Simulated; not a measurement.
Theory: DFT PBE, scalar-relativistic, plane waves, PAW. Cutoff 420 eV, Γ-centred meshes of about 0.25 Å⁻¹ or finer for metals and 0.3 Å⁻¹ for insulators (2π included), Gaussian smearing. No spin polarisation.

All energies are static (0 K, no zero-point motion).

Two forms of HfCl6 were relaxed alike.

A.

Space group R-3:H (No. 148). a = 7.347 Å, b = 7.347 Å, c = 16.213 Å, α = 90.00°, β = 90.00°, γ = 120.00°
```
atom  site  symmetry       x       y       z
  Hf    3a       -3. 0.0000  0.0000  0.0000
  Cl   18f         1  0.7673  0.0775  0.0826
```

B.

Space group P3m1 (No. 156). a = 7.761 Å, b = 7.761 Å, c = 6.839 Å, α = 90.00°, β = 90.00°, γ = 120.00°
| atom | site | symmetry | x | y | z |
| --- | --- | --- | --- | --- | --- |
| Hf | 1a | 3m. | 0.0000 | 0.0000 | 0.1502 |
| Cl | 3d | .m. | 0.8380 | 0.1620 | 0.0361 |
| Cl | 1b | 3m. | 0.3333 | 0.6667 | 0.3422 |
| Cl | 1a | 3m. | 0.0000 | 0.0000 | 0.4888 |
| Cl | 1b | 3m. | 0.3333 | 0.6667 | 0.6351 |

Task: Which is lower in energy, and by how much?

Result: B is lower, by 215 meV/atom. A has space group R-3 (No. 148), 36.1 Å³/atom and no gap on its mesh; B has space group P3m1 (No. 156), 51.0 Å³/atom and a gap of 2.73 eV. Counting Cl atoms around Hf (those within 1.25 times the shortest such distance or 1.15 times the sum of covalent radii, 1.27 where that leaves under three), A has Hf 6 and B has Hf 4. B holds Cl–Cl pairs (shortest 2.00 Å); in A the shortest Cl–Cl distance is 2.97 Å. In A, Hf has 6 Cl at 2.45 Å; Cl has 1 Hf at 2.45 Å. In B, Hf has 4 Cl at 2.31–2.32 Å; Cl on a site of symmetry m has 1 Hf at 2.31 Å; Cl on a site of symmetry 3m has 1 Cl at 2.00 Å; 2 more sites not described. Both come from trial cells of a structure search, whose lowest cell (P1, 40.5 Å³/atom) lies 41 meV/atom below the lower of the two.

Weakly bound directions are ill-defined at this level, which has no dispersion term (R-3, P3m1), and this can change margins and order among such cells. These runs have no spin–orbit coupling, which can matter for Hf. Kohn–Sham gaps at this level usually fall short of measured ones. A magnetic state wasn't ruled out in cells without spin, among them R-3. With atoms moved at random, B came back. A had no clear such test and can be a saddle point. Some structure types and database cells were kept out of the candidates from the start, so a known form may be missing.

Run times: 3 of the runs behind this (PBE cell relaxation; inputs of 7 to 14 atoms) took 16 to 41 s of wall time each, on 1 to 4 threads of AMD EPYC 9R45 (Zen 5). Launch command of the longest: `dft run input.yaml --threads 1 --pin off --max-ram 2560MiB --backend cpu --events-out ev --progress --plain --runs-dir out`. The hosts were shared, and the program was a development build.
